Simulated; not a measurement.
A generator proposed this cell of CuSn3.

```cif
data_structure
_symmetry_space_group_name_H-M 'P4/mmm'
_symmetry_Int_Tables_number 123
_cell_length_a 3.2488
_cell_length_b 3.2488
_cell_length_c 9.1891
_cell_angle_alpha 90.000
_cell_angle_beta 90.000
_cell_angle_gamma 90.000
_cell_volume 96.99
loop_
_atom_site_label
_atom_site_type_symbol
_atom_site_symmetry_multiplicity
_atom_site_Wyckoff_symbol
_atom_site_fract_x
_atom_site_fract_y
_atom_site_fract_z
_atom_site_occupancy
Cu1 Cu 1 a 0.00000 0.00000 0.00000 1
Sn1 Sn 2 h 0.50000 0.50000 0.75000 1
Sn2 Sn 1 b 0.00000 0.00000 0.50000 1
```

Method: DFT PBE, scalar-relativistic, plane waves, PAW. Settings: cutoff 420 eV, Γ-centred mesh 6×6×2 on the computed 4-atom cell, Gaussian smearing of 0.10 eV; no spin polarisation.

Energies over the elements count from the elements' standard structures at the same level, with no fitted energy shifts. The references include grey tin.

Question: How far from equilibrium is it?

Answer: The pressure is 0.0 GPa (the mean over three directions, positive in compression), the largest force is 1.45 eV/Å, and the energy is +0.33 eV/atom against the elements. The shortest distance is 3.25 Å.

Question: How much does it gain on relaxing, and where does it end?

Answer: Relaxing gains about 0.22 eV/atom (the start's value is from the coarse mesh, so the gain is rough) in 15 ionic steps and ends at +0.11 eV/atom on the finer mesh. The symmetry stays P4/mmm (No. 123). The volume per atom shrinks by 3.4 %, from 24.2 to 23.4 Å³. The shortest distance goes from 3.25 Å (Cu–Sn, Cu–Cu and Sn–Sn) to 2.91 Å (Cu–Sn). Conventional cell: a = 3.307 Å, c = 8.567 Å. Around Cu lie 8 Sn at 2.91 Å and 4 Cu at 3.31 Å; Sn on a site of symmetry 4mm has 4 Cu at 2.91 Å and 9 Sn at 3.31–3.47 Å; Sn on a site of symmetry 4/mmm is surrounded by 12 Sn at 3.31–3.47 Å.

The last run used a 14×14×6 mesh (in the run's order of axes) for its 4-atom cell and Gaussian smearing of 0.10 eV. The relaxation can't lower the symmetry of the start. Symmetry constrained the relaxation, so the result can be a saddle point.

Wall time of the runs with 4 atoms in the input, where recorded: PBE single point, 4.3 s; PBE cell relaxation (2 runs), 32 s to 5.1 min each. They ran on one thread of Intel Xeon at 2.7 GHz. Launch command: `dft run input.yaml --threads 1 --pin off --max-ram 2560MiB --backend cpu --events-out ev --progress --plain --runs-dir out`. The times give a sense of scale, and aren't a controlled comparison. The hosts were shared, so the times are rough. The program was a development build.
